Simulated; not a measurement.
# Relaxation of RuN, rocksalt type, part 2 of 2

The start is RuN, rocksalt type, a structure type of another compound, with these elements put in. Where does it settle when we relax cell and atoms, and what is it like there?

DFT, PBE, with U_eff = 3.82 eV on Ru d, collinear spin, plane waves, PAW. Relaxing cell and atoms. Earlier steps stand in the parts before.

**7. Fields in real space**

Maps in the plane spanned by a and c at height 0.435 along b (axes of the input's cell), one cell: a runs left to right (16 points from zero), c bottom to top (16 points), 33° apart. Inside the augmentation spheres the fields are the smooth ones.

Valence density. Ten steps from '0' (0.12 e/Å³) to '9' (10.10 e/Å³), finer at the low end (step k begins (100^(k/10) - 1)/99 of the way up):
```
1122344321000111
1123333321000011
1124554321000001
0123677531000000
0012588863100000
0001369997410000
0000148999732111
1100025899973222
3210002589986334
5431000258997444
6653100024788644
5675310002356644
4677531000134433
2467753100012222
1245664200001222
1123555310001121
```

Spin density. Values in e/Å³, 16 rows by 16 columns:
```
 0.00  0.02  0.04  0.03  0.02  0.02  0.03  0.01  0.00  0.00  0.00  0.00  0.00  0.00  0.00  0.00
 0.00  0.01  0.05  0.11  0.08  0.02  0.01  0.01  0.00  0.00  0.00  0.00  0.00  0.00  0.00  0.00
 0.00  0.00  0.02  0.12  0.28  0.13  0.01  0.01  0.01  0.00  0.00  0.00  0.00  0.00  0.00  0.00
 0.00  0.00  0.00  0.03  0.25  0.57  0.14  0.02  0.02  0.01  0.00  0.00  0.00  0.00  0.00  0.00
 0.00  0.00  0.00  0.00  0.01  0.35  0.77  0.05  0.09  0.05  0.01  0.00  0.00  0.00  0.00  0.00
 0.00  0.00  0.00  0.00  0.00 -0.02  0.27  0.62  0.17  0.24  0.07  0.01  0.00  0.00  0.00  0.00
 0.00  0.00  0.00  0.00  0.01  0.04  0.06  0.24  0.43  0.43  0.28  0.06  0.01  0.00  0.00  0.00
 0.00  0.00  0.00  0.00  0.00  0.02  0.10  0.34  0.39  0.41  0.24  0.14  0.04  0.01  0.00  0.00
 0.00  0.00  0.00  0.00  0.00  0.00  0.03  0.15  0.39  0.30  0.51 -0.01  0.02  0.02  0.01  0.01
 0.02  0.01  0.00  0.00  0.00  0.00  0.00  0.03  0.12  0.13  0.30  0.72  0.05  0.01  0.02  0.03
 0.06  0.03  0.01  0.00  0.00  0.00  0.00  0.00  0.02  0.05  0.01  0.41  0.63  0.12  0.02  0.04
 0.05  0.08  0.00  0.00  0.00  0.00  0.00  0.00  0.00  0.01  0.02  0.04  0.33  0.34  0.09  0.03
 0.02  0.06  0.06 -0.03  0.00  0.00  0.00  0.00  0.00  0.00  0.00  0.01  0.05  0.17  0.14  0.04
 0.02  0.01  0.06  0.06  0.01  0.01  0.00  0.00  0.00  0.00  0.00  0.00  0.01  0.03  0.07  0.05
 0.02  0.00  0.01  0.05  0.07  0.03  0.01  0.00  0.00  0.00  0.00  0.00  0.00  0.01  0.01  0.02
 0.01  0.01  0.01  0.01  0.04  0.05  0.02  0.01  0.00  0.00  0.00  0.00  0.00  0.00  0.00  0.00
```

Atoms within 0.2 Å of the plane, in fractions of a and c: Ru at (0.53, 0.51).

Along short contacts, where the density is least:

```csv
contact,length (Å),minimum at (fraction),density (e/Å³),ELF
Ru2–N4,2.032,0.53,0.834,0.34
```

```
fraction  Ru2–N4
     0.2     7.2
     0.3    3.73
     0.4    1.52
     0.5   0.845
     0.6    1.01
     0.7    1.71
     0.8    2.94
```

(Smooth valence density in e/Å³ at fractions of each contact.)

**8. Outcome**

The summary covers parts 1 to 2.

| quantity | value |
| --- | --- |
| moves | 25 |
| energy gained | 152.9 meV/atom |
| largest move | 0.21 Å (Ru) |
| space group (0.01 Å), before / after | Fm-3m / P1 |
| cell | a = 5.200 Å, b = 5.654 Å, c = 5.238 Å, α = 33.76°, β = 32.93°, γ = 35.12° |
| volume | 10.67 Å³/atom (+11.4 %) |
| pressure at the end | 0.00 GPa |
| character | metal |
| density of states, mean within 0.25 eV of the Fermi level | 1.4 per eV per cell |
| Bader charges | Ru +1.06, N -1.06 e |
| net moment | 1.55 μB per cell |
| largest moment | 0.66 μB on Ru (Bader basin) |

In words: The volume grew by 11.4 %, and the largest move of an atom is 0.21 Å apart from the change of the cell; the energy fell by 152.9 meV per atom. The shape changed more than that tells: the edges moved by -0, +9, +1 %. Within 0.01 Å the space group went from Fm-3m to P1. So low a symmetry can be left over from a shaken start and the force tolerance. It is a metal; within 0.25 eV of the Fermi level the density of states averages 1.4 per eV per cell, mostly Ru d (54 %) and N p (41 %). The moments, up to 0.66 μB on Ru, are parallel: the net moment is 1.55 μB per cell against 1.57 μB of absolute spin density. Ru loses most charge (+1.06 e on average) and N gains most (-1.06 e).

Caveats: the program displaced the start to leave a saddle point; one start, so the state may not be the lowest; the k mesh is coarse for a cell without a gap.

Cost: the run behind this (4 atoms in its input) took 24 min of wall time on 2 threads of Arm Neoverse V1, with a peak memory of 0.81 GiB. Launch command: `dft run input.yaml --threads 2 --pin off --max-ram 4096MiB --backend cpu --events-out ev --progress --plain --runs-dir out`. The host was shared with other jobs. The program was a development build.
